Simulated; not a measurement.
An input:

```yaml
crystal:
  lattice:
    - [0.0, 4.8337968408, 4.8337968408]
    - [4.8337968408, 0.0, 4.8337968408]
    - [4.8337968408, 4.8337968408, 0.0]
  atoms:
    - { symbol: Sr, position: [0.125, 0.125, 0.125] }
    - { symbol: Sr, position: [0.875, 0.875, 0.875] }
hamiltonian:
  xc: r2scan
  pseudopotentials:
    kind: paw_fr
    paw:
      Sr: "pseudopotentials/Sr.paw"
basis:
  ecutwfc: 500
  fft_grid_basis: typed
kpoints:
  mp_grid: { grid: [6, 6, 6], shift: [0, 0, 0] }
magnetization:
  noncollinear: true
  spin_orbit: true
scf:
  occupations: { method: fermi_dirac, width: 0.1 }
```

and its output:

```
Engine: dft, x86_64-unknown-linux-gnu
Pseudopotentials: kind: paw_fr
Pseudopotential: Sr, paw_fr, valence charge 10, recommended cutoff 500 eV (meta_gga) 
Functional definition: r2SCAN
  parameter k0 = 0.174
  parameter k1 = 0.065
  parameter a1 = 4.9479
  exchange = r2scan_x(k0 = k0, k1 = k1, a1 = a1)
  correlation = r2scan_c
non-collinear run that drives no moment, with spin-orbit: no starting moment large enough to seed its density (crystal.atoms[].spin), no starting occupations that ask for one, no magnetisation constraint and no magnetic field, so the semilocal B_xc is pinned to zero
Crystal: 2 atoms, lattice volume = 225.889 Å³
Basis set: ecut = 500 eV, 5769 PW (Γ), exchange–correlation on 200×200×200 points (64 copies of the dense FFT grid, shifted against one another)
Bands: 28, of which v1, the nominal top of the filled ones, is band 20 counted from 1 (19 counted from 0)
Symmetry: 48 space group operations + 48 with time reversal
Magnetic group: BNS 227.129 (UNI 1631), of the structure as read, at distance tolerance 6.1e-5 Å
k-points: 16 of 216
Projection manifold: j_resolved (fully-relativistic pseudo-atomic orbitals)
Non-local potential: Sr, projectors of the file, l = 0: 3, l = 1: 4, l = 2: 4
PAW form: soft (Blöchl's): semilocal exchange-correlation on the pseudo side does not see the compensation charge
PAW frozen core: Sr, regenerated for the run's functional (the file was generated under x = pbe(κ = 0.804, μ = 0.2195149727645171), c = pbe(β = 0.06672455060314922))
PAW one-centre angular grid: Sr, 302 points (default); XC on 160 Gauss nodes
Initial density: superposition of atomic densities (chi_scale 0.1, normalization cell)
Initial wavefunctions: pseudopotential atomic-orbital guess
Functional: x = r2scan, c = r2scan; τ floored in thin density (d = 2e-4 eV/Å³)
iter 1 solved again at ethr=2.15e-4 eV; its pass at ethr=3.10e-3 eV (dr2=4.30e-2 eV) is discarded
SCF iter   1: F=—  HF=-7099.393362 eV  |F-HF|=—  |Δ(HF+E_count)|=         —  Δρ=4.07e-3  dr2=4.36e-2  dr2_τ=3.38e-4  dr2_m=0.00e0 (ungated)  ethr=2.15e-4  |M|=0.00e0 ∫|m|=0.00e0 μB  |m|>n=0.0e0 m-floor=0.0e0 τ_xc=0.0e0  β_m=0.30  ⟨swp⟩=2.0  Hψ=1941  notcnv=0
spin=Noncollinear: Kerker preconditioning applied to the charge; magnetization (m_x, m_y, m_z) channels mix plain (no charge-response kernel on spin).
SCF iter   2: F=—  HF=-7099.443910 eV  |F-HF|=—  |Δ(HF+E_count)|=   5.05e-2  Δρ=3.32e-3  dr2=3.49e-2  dr2_τ=2.41e-4  dr2_m=0.00e0 (ungated)  ethr=2.15e-4  |M|=0.00e0 ∫|m|=0.00e0 μB  |m|>n=0.0e0 m-floor=0.0e0 τ_xc=0.0e0  β_m=0.45  ⟨swp⟩=2.6  Hψ=358  notcnv=0
SCF iter   3: F=—  HF=-7099.485220 eV  |F-HF|=—  |Δ(HF+E_count)|=   4.13e-2  Δρ=1.04e-3  dr2=5.99e-3  dr2_τ=6.62e-5  dr2_m=0.00e0 (ungated)  ethr=1.75e-4  |M|=0.00e0 ∫|m|=0.00e0 μB  |m|>n=0.0e0 m-floor=0.0e0 τ_xc=0.0e0  β_m=0.73  ⟨swp⟩=3.1  Hψ=447  notcnv=0
SCF iter   4: F=—  HF=-7099.493042 eV  |F-HF|=—  |Δ(HF+E_count)|=   7.82e-3  Δρ=2.58e-4  dr2=4.95e-4  dr2_τ=1.12e-5  dr2_m=0.00e0 (ungated)  ethr=3.00e-5  |M|=0.00e0 ∫|m|=0.00e0 μB  |m|>n=0.0e0 m-floor=0.0e0 τ_xc=0.0e0  β_m=0.83  ⟨swp⟩=3.1  Hψ=502  notcnv=0
SCF iter   5: F=—  HF=-7099.493602 eV  |F-HF|=—  |Δ(HF+E_count)|=   5.60e-4  Δρ=1.21e-4  dr2=1.19e-4  dr2_τ=5.78e-7  dr2_m=0.00e0 (ungated)  ethr=2.48e-6  |M|=0.00e0 ∫|m|=0.00e0 μB  |m|>n=0.0e0 m-floor=0.0e0 τ_xc=0.0e0  β_m=0.92  ⟨swp⟩=3.0  Hψ=458  notcnv=0
SCF iter   6: F=—  HF=-7099.493685 eV  |F-HF|=—  |Δ(HF+E_count)|=   8.28e-5  Δρ=4.37e-5  dr2=1.56e-5  dr2_τ=4.08e-8  dr2_m=0.00e0 (ungated)  ethr=5.96e-7  |M|=0.00e0 ∫|m|=0.00e0 μB  |m|>n=0.0e0 m-floor=0.0e0 τ_xc=0.0e0  β_m=0.96  ⟨swp⟩=2.8  Hψ=416  notcnv=0
SCF iter   7: F=—  HF=-7099.493643 eV  |F-HF|=—  |Δ(HF+E_count)|=   4.21e-5  Δρ=2.67e-5  dr2=5.85e-6  dr2_τ=2.50e-8  dr2_m=0.00e0 (ungated)  ethr=7.80e-8  |M|=0.00e0 ∫|m|=0.00e0 μB  |m|>n=0.0e0 m-floor=0.0e0 τ_xc=0.0e0  β_m=0.98  ⟨swp⟩=2.2  Hψ=280  notcnv=0
SCF iter   8: F=—  HF=-7099.493645 eV  |F-HF|=—  |Δ(HF+E_count)|=   2.34e-6  Δρ=1.06e-5  dr2=8.33e-7  dr2_τ=8.94e-9  dr2_m=0.00e0 (ungated)  ethr=2.92e-8  |M|=0.00e0 ∫|m|=0.00e0 μB  |m|>n=0.0e0 m-floor=0.0e0 τ_xc=0.0e0  β_m=0.99  ⟨swp⟩=2.1  Hψ=278  notcnv=0
SCF iter   9: F=-7099.493646 eV  HF=-7099.493646 eV  |F-HF|=2.70e-8  |Δ(HF+E_count)|=   3.65e-7  Δρ=2.57e-6  dr2=6.97e-8  dr2_τ=1.36e-10  dr2_m=0.00e0 (ungated)  ethr=5.00e-10  |M|=0.00e0 ∫|m|=0.00e0 μB  |m|>n=0.0e0 m-floor=0.0e0 τ_xc=0.0e0  ⟨swp⟩=1.1  Hψ=757  notcnv=0
SCF 1 converged in 9 iterations: F = -7099.493646 eV  dr2 = 6.97e-8
SCF converged after 9 iterations
Magnetization: |M| = 0.0000 μB,  M = (+0.0000, +0.0000, +0.0000) μB
Absolute magnetization: 0.0000 μB (∫|m|)
  site 0: m = (+0.0000, +0.0000, +0.0000) μB, |m| = 0.0000 μB  (R = 1.73 Å)
  site 1: m = (+0.0000, +0.0000, +0.0000) μB, |m| = 0.0000 μB  (R = 1.73 Å)
Free energy (F): -7099.493646 eV
Harris-Foulkes:  -7099.493646 eV  (|F-HF|=2.70e-8)
Internal energy: -7099.390900 eV  (E = F + TS)
E sigma→0 (E₀):  -7099.442273 eV
Entropy (-TS):   -0.102745 eV (-51.373 meV/atom)
Fermi energy:    1.385006 eV
--- Per-component energies (eV) ---
  E_band       = -378.152986
  E_kinetic    = 478.014491
  E_local      = -2025.132187  (includes V_loc(G=0)·N_el)
  E_nonlocal   = 405.906478
  E_hartree    = 585.721044
  E_xc         = -318.360541
  E_vxc        = -343.400026  (∫ρ·V_xc dr)
  E_paw        = -5422.897484  (= ΣΔE_a)
  E_vpaw       = -83.757477  (= ΣTr[D̂ρ^β])
  E_aug_tail   = -0.000001  (compensation charges beyond the density's cutoff)
  E_vtau       = 18.764544  (kinetic-family band-sum trace: ∫τ·v_τ [+ j·A + Jᵃ·Aᵃ] dr)
  E_ewald      = -802.350457
  E_core_change = -0.292242  (= ΣΔE_core)
  E_smearing   = -0.102745  (= −TS)
  E_closure    = 0.000000  (closes the sum)
  Σ components = -7099.493646   (vs F -7099.493646, Δ=0.00e0)
```

Launched by

```sh
dft run input.yaml --threads 1 --pin off --max-ram 3584MiB --backend cpu --events-out ev --progress --plain --runs-dir out
```

On 1 thread of Intel(R) Xeon(R) Platinum 8259CL CPU @ 2.50GHz (Skylake/Cascade Lake) (shared host) this took about 54 s of wall time and 53 s of CPU time.
